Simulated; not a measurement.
Method: DFT PBE, scalar-relativistic, plane waves, PAW. All cells share a 420 eV cutoff and Γ-centred k meshes spaced at most about 0.3 Å⁻¹ (about 0.25 or finer for metals, 2π included). Spin is collinear in cells that carry moments; the others ran without spin or lost their moments.

All energies are static (0 K, no zero-point motion).

Two forms of Yb2SF4 were relaxed alike.

1. (no moments)

```
Yb S F
1.0
     3.51029    0.00000    0.00000
     0.00000    3.51029    0.00000
     0.00000    0.00000    8.33875
Yb S F
2 1 4
Direct
  0.50000 0.00000 0.69107
  0.00000 0.50000 0.30893
  0.50000 0.50000 0.00000
  0.50000 0.00000 0.27183
  0.00000 0.50000 0.72817
  0.50000 0.50000 0.50000
  0.00000 0.00000 0.50000
```

2. (parallel moments up to 0.5 μB)

```
Yb S F
1.0
     3.51011    0.00000    0.00000
     0.00000    3.51011    0.00000
     0.00000    0.00000    8.32131
Yb S F
2 1 4
Direct
  0.50000 0.00000 0.69179
  0.00000 0.50000 0.30821
  0.50000 0.50000 0.00000
  0.50000 0.00000 0.27228
  0.00000 0.50000 0.72772
  0.50000 0.50000 0.50000
  0.00000 0.00000 0.50000
```

Problem. Which magnetic state is lower, and by how much?

Solution. Cell 2 is lower, by 13 meV/atom. The two are one arrangement of atoms in two magnetic states, so this is the energy between those states, with the strain that each brings. Cell 1 has space group P-4m2 (No. 115), 14.7 Å³/atom and no gap on its mesh; cell 2 has space group P-4m2 (No. 115), 14.6 Å³/atom and no gap. In cell 1, Yb is surrounded by 8 F at 2.37–2.50 Å and 2 S at 3.12 Å; S is surrounded by 4 F at 2.87 Å, 4 Yb at 3.12 Å and 4 S at 3.51 Å; F on a site of symmetry 2mm is surrounded by 4 Yb at 2.50 Å, 4 F at 2.59 Å and 2 S at 2.87 Å; 2 more sites not described. In cell 2, Yb has 8 F at 2.37–2.50 Å and 2 S at 3.11 Å; S is surrounded by 4 F at 2.87 Å, 4 Yb at 3.11 Å and 4 S at 3.51 Å; F on a site of symmetry 2mm is surrounded by 4 Yb at 2.50 Å, 4 F at 2.58 Å and 2 S at 2.87 Å; 2 more sites not described. Both come from invented guesses.

The k mesh leaves some 4 meV/atom of noise in the energy of each metallic cell. In such compounds of Yb a zero gap at this level may well be an artefact, since no Hubbard U is applied. Another magnetic order may lie lower.
